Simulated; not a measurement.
**Polymorphs of Ga₄TeAs**

These are results of DFT PBE, scalar-relativistic, plane waves, PAW, not measurements. All cells share a 420 eV cutoff and Γ-centred k meshes spaced at most about 0.3 Å⁻¹ (about 0.25 or finer for metals, 2π included). No spin polarisation.

Energies over the elements count from the elements' standard structures at the same level, with no fitted energy shifts.

These are static total energies at zero pressure. Only the structures computed here compete, so a lower one can exist. Spin–orbit coupling, which can matter for Te, is left out. In P4/mmm at 21.7 Å³/atom, F-43m, P4/mmm at 32.5 Å³/atom an odd number of electrons in the primitive cell allows no gap without spin; a larger cell or a magnetic state could open one. The reference forms of As and Te are held partly by dispersion forces, which this level lacks.

Invented guesses were relaxed alike, and ends that match in structure were merged. ΔE counts from the first row. Coordination counts As or Te atoms around Ga (for each partner element, those within 1.25 times its shortest distance or 1.15 times the sum of covalent radii, where it is the nearest in units of that sum or under 1.3; the shortest distance is added where it is long for a bond; a slash parts the counts of unlike sites). The ends were matched against large subsets of the Crystallography Open Database and the Materials Project, so a missing match doesn't prove that a structure is unreported.

```
#          reached from  type and space group  atoms  Å³/atom                  coordination  ΔE (meV/atom)  gap on mesh (eV)  in databases
1   YHoC4 type (P4/mmm)      P4/mmm (No. 123)      6     21.7  Ga 5 from 2.9 Å/5 from 3.0 Å              0              0.00      no match
2  YbCdCu4 type (F-43m)       F-43m (No. 216)      6     21.9               Ga 3 from 3.3 Å            130              0.00      no match
3  AlTlF4 type (P4/mmm)      P4/mmm (No. 123)      6     32.5                        Ga 1/2            362              0.00      no match
```

The lowest: Space group P4/mmm (No. 123), tetragonal, a = 3.800 Å, c = 9.016 Å. Around Ga on its first site lie 1 As at 2.87 Å, 5 Ga at 3.09–3.27 Å and 4 Te at 3.15 Å; Ga on its second site has 1 Ga at 2.69 Å, 4 As at 3.01 Å, 4 Ga at 3.09 Å and 1 Te at 3.16 Å; Te has 10 Ga at 3.15–3.16 Å and 4 Te at 3.80 Å; around As lie 10 Ga at 2.87–3.01 Å. Its energy over the elements is +0.08 eV/atom. It can't be a ground state, since the elements alone are lower. An observed structure of this formula, if there is one, may be missing.

```yaml
crystal:
  lattice:
    - [3.80026, 0.00000, 0.00000]
    - [0.00000, 3.80026, 0.00000]
    - [0.00000, 0.00000, 9.01560]
  atoms:
    - { symbol: Ga, position: [0.00000, 0.00000, 0.68154] }
    - { symbol: Ga, position: [0.50000, 0.50000, 0.14935] }
    - { symbol: Ga, position: [0.50000, 0.50000, 0.85065] }
    - { symbol: Ga, position: [0.00000, 0.00000, 0.31846] }
    - { symbol: Te, position: [0.50000, 0.50000, 0.50000] }
    - { symbol: As, position: [0.00000, 0.00000, 0.00000] }
```

The second: Space group F-43m (No. 216), cubic, a = 8.071 Å. Ga has 6 Ga at 2.85–2.86 Å, 3 As at 3.35 Å and 3 Te at 3.35 Å; around Te lie 12 Ga at 3.35 Å and 4 As at 3.49 Å; As has 12 Ga at 3.35 Å and 4 Te at 3.49 Å. The shortest distance is 2.69 Å (Ga–Ga) in the first and 2.85 Å (Ga–Ga) in the second. Cells relaxed within their symmetry can be saddle points. Some structure types and database cells were kept out of the candidates from the start, so a known form may be missing.
